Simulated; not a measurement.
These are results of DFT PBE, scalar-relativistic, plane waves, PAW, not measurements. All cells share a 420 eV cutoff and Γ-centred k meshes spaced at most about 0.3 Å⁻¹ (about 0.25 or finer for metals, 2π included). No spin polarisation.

Temperature and zero-point effects are left out.

Two forms of Li2TaO2 were relaxed alike.

A.

```cif
data_structure
_symmetry_space_group_name_H-M 'P-3m1'
_symmetry_Int_Tables_number 164
_cell_length_a 2.8654
_cell_length_b 2.8654
_cell_length_c 8.2135
_cell_angle_alpha 90.000
_cell_angle_beta 90.000
_cell_angle_gamma 120.000
_cell_volume 58.40
loop_
_atom_site_label
_atom_site_type_symbol
_atom_site_symmetry_multiplicity
_atom_site_Wyckoff_symbol
_atom_site_fract_x
_atom_site_fract_y
_atom_site_fract_z
_atom_site_occupancy
Li1 Li 2 d 0.66667 0.33333 0.30575 1
Ta1 Ta 1 a 0.00000 0.00000 0.00000 1
O1 O 2 d 0.66667 0.33333 0.81880 1
```

B.

```cif
data_structure
_symmetry_space_group_name_H-M 'P6/mmm'
_symmetry_Int_Tables_number 191
_cell_length_a 3.9193
_cell_length_b 3.9193
_cell_length_c 3.6605
_cell_angle_alpha 90.000
_cell_angle_beta 90.000
_cell_angle_gamma 120.000
_cell_volume 48.70
loop_
_atom_site_label
_atom_site_type_symbol
_atom_site_symmetry_multiplicity
_atom_site_Wyckoff_symbol
_atom_site_fract_x
_atom_site_fract_y
_atom_site_fract_z
_atom_site_occupancy
Li1 Li 2 d 0.33333 0.66667 0.50000 1
Ta1 Ta 1 a 0.00000 0.00000 0.00000 1
O1 O 2 c 0.33333 0.66667 0.00000 1
```

Question: Which is lower in energy, and by how much?

Answer: A is lower, by 0.51 eV/atom. A has space group P-3m1 (No. 164), 11.7 Å³/atom and no gap on its mesh; B has space group P6/mmm (No. 191), 9.7 Å³/atom and no gap. Counting O atoms around Li and Ta (those within 1.25 times the shortest such distance or 1.15 times the sum of covalent radii), A has Li 3, Ta 6 and B has Li 2, Ta 6. Both come from invented guesses.

No dispersion correction is applied, so the spacing and binding between layers, chains or molecules are poorly described (P-3m1), and this can change margins and order among such cells. Spin–orbit coupling, which can matter for Ta, is left out. In P-3m1, P6/mmm an odd number of electrons in the primitive cell allows no gap without spin; a larger cell or a magnetic state could open one. A magnetic state wasn't ruled out in cells without spin, among them P-3m1, P6/mmm. Cells relaxed within their symmetry can be saddle points.
